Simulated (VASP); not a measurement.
# CeO (Fm-3m) in VASP: notebook

The runs below take CeO through single point, with PBE.

Program: VASP 6.6.1. These are calculated values, not measurements. Logs are shortened: lines on timing, memory, paths and dates and some standing lists are left out, and cuts for length are marked.

### 1 The structure

It takes space group Fm-3m (No. 225, cubic). Conventional cell: a = 4.852 Å, b = 4.852 Å, c = 4.852 Å, α = 90.00°, β = 90.00°, γ = 90.00°. Around Ce (site symmetry m-3m) lie 6 O at 2.43 Å. O (site symmetry m-3m) is surrounded by 6 Ce at 2.43 Å.

The cell comes from a database or a generator and needn't be the stable form of this composition.

### 2 Single point, PBE, collinear spin, random start

Contents of INCAR:

```
SYSTEM = CeO
PREC     = Accurate       ! precision mode
ENCUT    = 520            ! plane-wave cutoff, eV
EDIFF    = 1E-7           ! SCF threshold, eV
ISMEAR   = 0              ! smearing method
SIGMA    = 0.05           ! smearing width, eV
LREAL    = .FALSE.        ! projectors in reciprocal space
LASPH    = .TRUE.         ! aspherical terms in the spheres
NELM     = 120            ! most SCF steps
ALGO     = Normal         ! electronic algorithm
ISIF     = 2              ! what is computed and relaxed
LWAVE    = .FALSE.        ! write WAVECAR
LCHARG   = .TRUE.         ! write CHGCAR
ISPIN    = 2              ! spin polarisation
MAGMOM   = -0.43 0        ! initial moments
LORBIT   = 11             ! projections on sites
LMAXMIX  = 6              ! l up to which the mixer works
GGA      = PE             ! functional
LELF     = .TRUE.         ! ELF
LVHAR    = .TRUE.       
NBANDS   = 20             ! bands
```

Contents of KPOINTS:

```
regular mesh
0
G
  7 7 7
  0 0 0
```

Contents of POSCAR:

```
CeO
1.0
    0.0000000000      2.4259607300      2.4259607300
    2.4259607300      0.0000000000      2.4259607300
    2.4259607300      2.4259607300      0.0000000000
Ce O
1 1
Direct
    0.5000000000      0.5000000000      0.5000000000
    0.0000000000      0.0000000000      0.0000000000
```

Potentials or basis: VASP PAW PBE potentials, release 64 (Ce, O).

Started as:

```sh
cat potpaw_PBE.64/Ce/POTCAR potpaw_PBE.64/O/POTCAR > POTCAR
mpirun -np 1 vasp_std > vasp.out
```

OUTCAR:

```text
SYSTEM = CeO
   PREC = Accurate
   ENCUT = 520
   EDIFF = 1E-7
   ISMEAR = 0
   LREAL = .FALSE.
   LASPH = .TRUE.
   NELM = 120
   ISIF = 2
   ISPIN = 2
   LORBIT = 11
   GGA = PE

 ion  position               nearest neighbor table
   1  0.500  0.500  0.500-   2 2.43   2 2.43   2 2.43   2 2.43   2 2.43   2 2.43
   2  0.000  0.000  0.000-   1 2.43   1 2.43   1 2.43   1 2.43   1 2.43   1 2.43

  LATTYP: Found a face centered cubic cell.
 ALAT       =     4.8519214600

  Lattice vectors:

 A1 = (   0.0000000000,   2.4259607300,   2.4259607300)
 A2 = (   2.4259607300,   0.0000000000,   2.4259607300)
 A3 = (   2.4259607300,   2.4259607300,   0.0000000000)

Analysis of symmetry for initial positions (statically):
=====================================================================
 Subroutine PRICEL returns:
 Original cell was already a primitive cell.

 Routine SETGRP: Setting up the symmetry group for a
 face centered cubic supercell.

 Subroutine GETGRP returns: Found 48 space group operations
 (whereof 48 operations were pure point group operations)
 out of a pool of 48 trial point group operations.

The static configuration has the point symmetry O_h .

Analysis of symmetry for dynamics (positions and initial velocities):
=====================================================================
 Subroutine PRICEL returns:
 Original cell was already a primitive cell.

 Routine SETGRP: Setting up the symmetry group for a
 face centered cubic supercell.

 Subroutine GETGRP returns: Found 48 space group operations
 (whereof 48 operations were pure point group operations)
 out of a pool of 48 trial point group operations.

The dynamic configuration has the point symmetry O_h .

Analysis of structural, dynamic, and magnetic symmetry:
=====================================================================
 Subroutine PRICEL returns:
 Original cell was already a primitive cell.

 Routine SETGRP: Setting up the symmetry group for a
 face centered cubic supercell.

 Subroutine GETGRP returns: Found 48 space group operations
 (whereof 48 operations were pure point group operations)
 out of a pool of 48 trial point group operations.

The overall configuration has the point symmetry O_h .

 Subroutine INISYM returns: Found 48 space group operations
 (whereof 48 operations are pure point group operations),
 and found     1 'primitive' translations

----------------------------------------------------------------------------------------

                                     Primitive cell

  volume of cell :      28.5549

  direct lattice vectors                    reciprocal lattice vectors
     0.000000000  2.425960730  2.425960730    -0.206103913  0.206103913  0.206103913
     2.425960730  0.000000000  2.425960730     0.206103913 -0.206103913  0.206103913
     2.425960730  2.425960730  0.000000000     0.206103913  0.206103913 -0.206103913

  length of vectors
     3.430826566  3.430826566  3.430826566     0.356982449  0.356982449  0.356982449

  position of ions in fractional coordinates (direct lattice)
     0.500000000  0.500000000  0.500000000
     0.000000000  0.000000000  0.000000000

  ion indices of the primitive-cell ions
   primitive index   ion index
                 1           1
                 2           2

----------------------------------------------------------------------------------------

 KPOINTS: regular mesh

Automatic generation of k-mesh.
 Grid dimensions read from file:
 generate k-points for:    7    7    7

 Generating k-lattice:

  Cartesian coordinates                     Fractional coordinates (reciprocal lattice)
    -0.029443416  0.029443416  0.029443416     0.142857143  0.000000000  0.000000000
     0.029443416 -0.029443416  0.029443416     0.000000000  0.142857143  0.000000000
     0.029443416  0.029443416 -0.029443416     0.000000000  0.000000000  0.142857143

  Length of vectors
     0.050997493  0.050997493  0.050997493

  Shift w.r.t. Gamma in fractional coordinates (k-lattice)
     0.000000000  0.000000000  0.000000000

 Subroutine IBZKPT returns following result:
 ===========================================

 Found     20 irreducible k-points:

 Following reciprocal coordinates:
            Coordinates               Weight
  0.000000  0.000000  0.000000      1.000000
  0.142857  0.000000  0.000000      8.000000
  0.285714  0.000000  0.000000      8.000000
  0.428571  0.000000  0.000000      8.000000
  0.142857  0.142857  0.000000      6.000000
  0.285714  0.142857  0.000000     24.000000
[... 12 lines left out ...]
 -0.428571  0.428571  0.142857     24.000000
 -0.285714  0.428571  0.142857     24.000000
   k-points           NKPTS =     20   k-points in BZ     NKDIM =     20   number of bands    NBANDS=     20
   number of dos      NEDOS =    301   number of ions     NIONS =      2
   total plane-waves  NPLWV =  21952
   dimension x,y,z NGX =    28 NGY =   28 NGZ =   28
   dimension x,y,z NGXF=    56 NGYF=   56 NGZF=   56
   ions per type =               1   1
   NGX,Y,Z   is equivalent  to a cutoff of  13.57, 13.57, 13.57 a.u.
   NGXF,Y,Z  is equivalent  to a cutoff of  27.14, 27.14, 27.14 a.u.
 SYSTEM =  CeO
   PREC   = accura    normal or accurate (medium, high low for compatibility)
   ISTART =      0    job   : 0-new  1-cont  2-samecut
   ICHARG =      2    charge: 1-file 2-atom 10-const
   ISPIN  =      2    spin polarized calculation?
   LNONCOLLINEAR =      F non collinear calculations
   LSORBIT =      F    spin-orbit coupling
   LASPH  =      T    aspherical Exc in radial PAW
   ENCUT  =  520.0 eV  38.22 Ry    6.18 a.u.   6.38  6.38  6.38*2*pi/ulx,y,z
   NELM   =    120;   NELMIN=  2; NELMDL= -5     # of ELM steps
   EDIFF  = 0.1E-06   stopping-criterion for ELM
   LREAL  =      F    real-space projection
   EDIFFG = 0.1E-05   stopping-criterion for IOM
   NSW    =      0    number of steps for IOM
   IBRION =     -1    ionic relax: 0-MD 1-quasi-New 2-CG
   NFREE  =      0    steps in history (QN), initial steepest desc. (CG)
   ISIF   =      2    stress and relaxation
   ISYM   =      2    0-nonsym 1-usesym 2-fastsym
   POTIM  = 0.5000    time-step for ionic-motion
   TEBEG  =    0.0;   TEEND  =   0.0 temperature during run
   PSTRESS=    0.0 pullay stress
   NELECT =      18.0000    total number of electrons
   NUPDOWN=      -1.0000    fix difference up-down
   EMIN   =  10.00;   EMAX   =-10.00  energy-range for DOS
   EFERMI =   0.00;   METHOD = LEGACY
   ISMEAR =     0;   SIGMA  =   0.05  broadening in eV -4-tet -1-fermi 0-gaus
   EFERMI_NEDOS =   21; number of points for ismear=-14 and -15
   IALGO  =     38    algorithm
   IMIX   =      4    mixing-type and parameters
     AMIX     =   0.40;   BMIX     =  1.00
     AMIX_MAG =   1.60;   BMIX_MAG =  1.00
  volume/ion in A,a.u.               =      14.28        96.35
  Fermi-wavevector in a.u.,A,eV,Ry     =   1.403692  2.652594 26.808265  1.970352
  Thomas-Fermi vector in A             =   2.526329
   LORBIT       =     11    0 simple, 1 ext, 2 COOP (PROOUT), +10 PAW based schemes
   GGA     = PE    functional components
   LHFCALC =     F    Hartree Fock is set to
   AEXX    =    0.0000 exact exchange contribution
   IVDW    =     0    specifies the selected vdW correction
   LEPSILON=     F    determine dielectric tensor
   LRPA    =     F    only Hartree local field effects (RPA)
 spin polarized calculation
 Gauss-broadening in eV      SIGMA  =   0.05
  energy-cutoff  :      520.00
  volume of cell :       28.55
 maximum number of plane-waves:       779
 NGX is ok and might be reduce to    28
   NGX = 13   NGY = 13   NGZ = 13

 number of electron      18.0000000 magnetization      -0.0068659

 number of electron      18.0000000 magnetization       0.0001530

 Free energy of the ion-electron system (eV)
  ---------------------------------------------------
  ext. energy  EPLUGINS =         0.00000000
  ---------------------------------------------------
  free energy    TOTEN  =       -16.55594037 eV

  energy without entropy =      -16.55304527  energy(sigma->0) =      -16.55449282

 E-fermi :  10.9902     XC(G=0): -12.2445

 val. band max:       10.9539722298   @ k =  -0.2857   0.4286   0.1429
 cond. band min:      11.0213072371   @ k =  -0.4286   0.1429   0.0000
 fundamental gap:      0.0673350073
 Fermi energy:        10.9902264454

 spin component 1

 k-point     1 :       0.0000    0.0000    0.0000
  band No.  band energies     occupation
      1     -24.1208      1.00000
      2      -8.6374      1.00000
      3      -5.6578      1.00000
      4      -5.6578      1.00000
      5      -5.6578      1.00000
      6       5.9607      1.00000
[... 12 lines left out ...]
     19      12.7511      0.00000
     20      14.7381      0.00000

 k-point     2 :       0.1429    0.0000    0.0000
  band No.  band energies     occupation
      1     -24.0270      1.00000
      2      -9.2350      1.00000
      3      -5.6918      1.00000
      4      -5.6918      1.00000
      5      -5.3326      1.00000
      6       5.5068      1.00000
[... 12 lines left out ...]
     19      13.7826      0.00000
     20      15.7117      0.00000
[... 372 lines left out ...]
      2      -9.9247      1.00000
      3      -7.5368      1.00000
      4      -6.9477      1.00000
      5      -5.6723      1.00000
      6       5.3549      1.00000
[... 12 lines left out ...]
     19      18.3644      0.00000
     20      18.4125      0.00000

 k-point    20 :      -0.2857    0.4286    0.1429
  band No.  band energies     occupation
      1     -23.4403      1.00000
      2     -10.1189      1.00000
      3      -7.5906      1.00000
      4      -7.0050      1.00000
      5      -5.2489      1.00000
      6       4.7631      1.00000
[... 12 lines left out ...]
     19      18.2016      0.00000
     20      19.2111      0.00000
 Fermi energy:        10.9902264454

 spin component 2

 k-point     1 :       0.0000    0.0000    0.0000
  band No.  band energies     occupation
      1     -24.1207      1.00000
      2      -8.6374      1.00000
      3      -5.6577      1.00000
      4      -5.6577      1.00000
      5      -5.6577      1.00000
      6       5.9607      1.00000
[... 12 lines left out ...]
     19      12.7512      0.00000
     20      14.7382      0.00000

 k-point     2 :       0.1429    0.0000    0.0000
  band No.  band energies     occupation
      1     -24.0269      1.00000
      2      -9.2350      1.00000
      3      -5.6917      1.00000
      4      -5.6917      1.00000
      5      -5.3325      1.00000
      6       5.5068      1.00000
[... 12 lines left out ...]
     19      13.7826      0.00000
     20      15.7118      0.00000
[... 373 lines left out ...]
      3      -7.5368      1.00000
      4      -6.9476      1.00000
      5      -5.6722      1.00000
      6       5.3549      1.00000
[... 12 lines left out ...]
     19      18.3644      0.00000
     20      18.4126      0.00000

 k-point    20 :      -0.2857    0.4286    0.1429
  band No.  band energies     occupation
      1     -23.4402      1.00000
      2     -10.1189      1.00000
      3      -7.5905      1.00000
      4      -7.0050      1.00000
      5      -5.2489      1.00000
      6       4.7631      1.00000
[... 12 lines left out ...]
     19      18.2017      0.00000
     20      19.2111      0.00000

------------------------ aborting loop because EDIFF is reached ----------------------------------------

  FORCE on cell =-STRESS in cart. coord.  units (eV):
  Direction    XX          YY          ZZ          XY          YZ          ZX
  --------------------------------------------------------------------------------------
  -------------------------------------------------------------------------------------
  Total        2.5294013      2.5294013      2.5294013      0.0000000      0.0000000      0.0000000
  in kB      141.9211181    141.9211181    141.9211181      0.0000000      0.0000000      0.0000000
  external PRESSURE =     141.9211181 kB  Pullay stress =       0.0000000 kB

 VOLUME and BASIS-vectors are now :
 -----------------------------------------------------------------------------
  energy-cutoff  :      520.00
  volume of cell :       28.55
      direct lattice vectors                 reciprocal lattice vectors
     0.000000000  2.425960730  2.425960730    -0.206103913  0.206103913  0.206103913
     2.425960730  0.000000000  2.425960730     0.206103913 -0.206103913  0.206103913
     2.425960730  2.425960730  0.000000000     0.206103913  0.206103913 -0.206103913

 POSITION                                       TOTAL-FORCE (eV/Angst)
 -----------------------------------------------------------------------------------
      2.42596      2.42596      2.42596        -0.000000     -0.000000     -0.000000
      0.00000      0.00000      0.00000         0.000000      0.000000      0.000000
 -----------------------------------------------------------------------------------
    total drift:                                0.000000      0.000000      0.000000

  FREE ENERGIE OF THE ION-ELECTRON SYSTEM (eV)
  ---------------------------------------------------
  free  energy   TOTEN  =       -16.5559403681 eV

  energy  without entropy=      -16.5530452701  energy(sigma->0) =      -16.55449282

 total charge

# of ion       s       p       d       f       tot
--------------------------------------------------
    1        2.024   5.733   1.066   1.115   9.938
    2        1.572   3.453   0.000   0.000   5.026
--------------------------------------------------
tot          3.596   9.187   1.066   1.115  14.964

 magnetization (x)

# of ion       s       p       d       f       tot
--------------------------------------------------
    1        0.000   0.000   0.000   0.000   0.000
    2       -0.000  -0.000   0.000   0.000  -0.000
--------------------------------------------------
tot          0.000  -0.000   0.000   0.000   0.000
```

Wall time 22 s (1 thread of Intel Xeon 6975P-C (Granite Rapids), shared host); peak memory 0.19 GiB.

Results:

| Quantity | Value |
| --- | --- |
| Free energy | -16.5559 eV |
| Pressure | 14.2 GPa |
| Band gap on the k mesh | none (metal or under the smearing width) |
| Net moment | 0.00 μB per cell |
| Valence electrons inside the program's atomic spheres | Ce 9.94; O 5.03 |

Caveat: the magnetic or orbital state may not be the lowest; spin-orbit coupling is left out, which moves the levels of the heavy elements; without U or exact exchange the f levels are misplaced, which can close gaps and shift moments and volumes. The state reached can hang on the start; a lower one may exist.

### 3 Single point, PBE, collinear spin, ferromagnetic start

Contents of INCAR:

```
SYSTEM = CeO
PREC = Accurate
ENCUT = 520
EDIFF = 1E-7
ISMEAR = 0
SIGMA = 0.05
LREAL = .FALSE.
LASPH = .TRUE.
NELM = 100
ALGO = Normal
ISIF = 2
LWAVE = .FALSE.
LCHARG = .FALSE.
ISPIN = 2
MAGMOM = 1 0
LORBIT = 11
NUPDOWN = 1
LMAXMIX = 6
GGA = PE
NBANDS = 20
```

KPOINTS is that of step 2.

POSCAR is that of step 2.

Potentials or basis: VASP PAW PBE potentials, release 64 (Ce, O).

Started as:

```sh
cat potpaw_PBE.64/Ce/POTCAR potpaw_PBE.64/O/POTCAR > POTCAR
mpirun -np 1 vasp_std > vasp.out
```

Run time: 18 s. Hardware: 1 thread of Intel Xeon 6975P-C (Granite Rapids), shared host; peak memory 0.19 GiB.

It converged, with:

| Item | Value |
| --- | --- |
| Free energy | -16.4006 eV |
| Pressure | 17.3 GPa |
| Net moment | 1.00 μB per cell |
| Site moments | Ce +0.85; O -0.03 μB |
| Valence electrons inside the program's atomic spheres | Ce 9.97; O 5.03 |

Caveat: the magnetic or orbital state may not be the lowest; spin-orbit coupling is left out, which moves the levels of the heavy elements; the total moment is fixed, so each spin has its own Fermi level; without U or exact exchange the f levels are misplaced, which can close gaps and shift moments and volumes. The state reached can hang on the start; a lower one may exist.
